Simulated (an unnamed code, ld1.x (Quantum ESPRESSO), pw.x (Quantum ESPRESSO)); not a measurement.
# Equation-of-state test of one TM potential (potassium (K))

- Element: potassium (K)
- Generator: ld1.x (Quantum ESPRESSO) 7.5
- Type: norm-conserving Troullier–Martins (Kleinman–Bylander form)
- Functional: PBEsol
- Relativity: scalar-relativistic
- Frozen core: [Ar]
- Valence charge: 1
- Reference configuration: 4s1 4p0
- Partial waves: 4s (bound): rc 4.20 bohr; 4p (bound, empty): rc 3.14 bohr; 3d channel at 0.25 Ry: rc 4.20 bohr
- Local potential: all-electron potential smoothed inside 3.55 bohr (lloc = -1)
- Core correction: none

Atomic tests: cutoffs needed: 6 Ry and 6 Ry (the cutoffs (Ry, on a coarse ladder) from which the occupation-weighted sum of valence levels, in a spherical-Bessel basis at the reference potential, stays within 10 and 1 mRy of its value at 400 Ry); ghost test: no extra level below or beside the all-electron valence levels (s, p, d, f tested) (spherical-Bessel basis up to 400 Ry, 20 bohr box); largest excitation error: +46 meV (all-electron minus pseudo) for 4s0 4p1, out of 2 test configurations.

Crystal test: bcc K in pw.x 7.5, no spin, 9³ k-points, Fermi–Dirac smearing 0.01 Ry, cutoffs 35/140 Ry. The lattice is a test structure that the element need not adopt, and mesh and smearing are coarse.

pw.x input:

```
&control
  calculation='scf', prefix='x', pseudo_dir='./', outdir='./tmp', tstress=.true., disk_io='none'
/
&system
  ibrav=0, nat=1, ntyp=1, ecutwfc=35, ecutrho=140, nbnd=7,
  occupations='smearing', smearing='fd', degauss=0.01
/
&electrons
  conv_thr=1e-09, mixing_beta=0.4, electron_maxstep=70
/
ATOMIC_SPECIES
K 1.0 K.UPF
CELL_PARAMETERS angstrom
  -2.61451448 2.61451448 2.61451448
  2.61451448 -2.61451448 2.61451448
  2.61451448 2.61451448 -2.61451448
ATOMIC_POSITIONS crystal
K 0.0000 0.0000 0.0000
K_POINTS automatic
9 9 9 0 0 0
```

```bash
pw.x < K.scf.in > K.scf.out
```

**Question.** How does the run end?

**Answer.** It converges; the pressure is 0.05 GPa against -0.01 GPa from all-electron LAPW. This is a poor potential for the solid. The logarithmic derivative shows an extra or strongly shifted pseudo pole above the reference energy (s near 0.64 Ry, p near 1.70 Ry). The log shows:

```
     total energy              =      -0.37989890 Ry
     estimated scf accuracy    <       0.00037755 Ry
     iteration #  2     ecut=    35.00 Ry     beta= 0.40
     total energy              =      -0.38002953 Ry
     estimated scf accuracy    <       0.00014343 Ry
     iteration #  3     ecut=    35.00 Ry     beta= 0.40
     c_bands:  1 eigenvalues not converged
     c_bands:  1 eigenvalues not converged
     total energy              =      -0.38004103 Ry
     estimated scf accuracy    <       0.00000015 Ry
     iteration #  4     ecut=    35.00 Ry     beta= 0.40
     c_bands:  1 eigenvalues not converged
     [... 1 repeated lines left out ...]
     total energy              =      -0.38004222 Ry
     estimated scf accuracy    <       0.00000029 Ry
     [... 5 iterations left out ...]
     iteration # 10     ecut=    35.00 Ry     beta= 0.40
     total energy              =      -0.38004275 Ry
     estimated scf accuracy    <       0.00000019 Ry
     iteration # 11     ecut=    35.00 Ry     beta= 0.40
     total energy              =      -0.38004244 Ry
     estimated scf accuracy    <       0.00000019 Ry
     iteration # 12     ecut=    35.00 Ry     beta= 0.40
     total energy              =      -0.38004318 Ry
     estimated scf accuracy    <       0.00000031 Ry
     iteration # 13     ecut=    35.00 Ry     beta= 0.40
     the Fermi energy is    -0.2913 ev
!    total energy              =      -0.38004335 Ry
     estimated scf accuracy    <          3.1E-11 Ry
     smearing contrib. (-TS)   =      -0.00328056 Ry
     The total energy is F=E-TS. E is the sum of the following terms:
     one-electron contribution =       0.23793024 Ry
     hartree contribution      =       0.00149961 Ry
     xc contribution           =      -0.24790251 Ry
     ewald contribution        =      -0.36829012 Ry
     convergence has been achieved in  13 iterations
          total   stress  (Ry/bohr**3)                   (kbar)     P=        0.50
     Message from routine punch:
     Nothing written, as per user request (disk_io='none')
```

Timing: one of the runs behind this took 1.6 s of wall time on one thread of Arm Neoverse V1. The machine was shared with other jobs.
